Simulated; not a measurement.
RbH (rocksalt), relaxed with r2SCAN: space group Fm-3m (No. 225), cubic; conventional cell a = 6.004 Å, 27.06 Å³ an atom. Rb has 6 H at 3.00 Å; H has 6 Rb at 3.00 Å. One-shot G0W0@r2SCAN on a 6×6×6 mesh (contour deformation, no spin-orbit coupling), from an r2SCAN gap of 3.323 eV over the mesh points (the G0W0 gap is direct on the mesh); the number N of bands summed and the screening cutoff rise together. (Simulation; spin polarisation is off.)

```csv
N,cutoff (eV),1000/N,G0W0 gap (eV)
127,100,7.874,5.323
301,180,3.322,5.406
```

Q: Lay a straight line in 1000/N through these rows.

A: The slope is -0.0182 eV per unit of 1000/N and the intercept 5.467 eV.

Q: Predict the gap at N = 580 (260 eV).

A: 5.467 + (-0.0182) × 1.724 = 5.436 eV; the run gives 5.434 eV, -0.002 eV from the line.

Q: With that run's result added, what limit do the last two rows suggest?

A: Their slope is (5.434 − 5.406)/(1.724 − 3.322) = -0.0175, which meets 1/N = 0 at 5.46 eV, against 5.467 eV from the first line. The two lines nearly agree; the k mesh isn't extrapolated.

Cost: 3 timed runs behind this (inputs of 2 atoms) took 77 to 91 s of wall time each, on one NVIDIA H100 GPU, with 2 threads of AMD EPYC 7R13 (Zen 3). The hosts were shared, so the times are rough. The program was a development build.
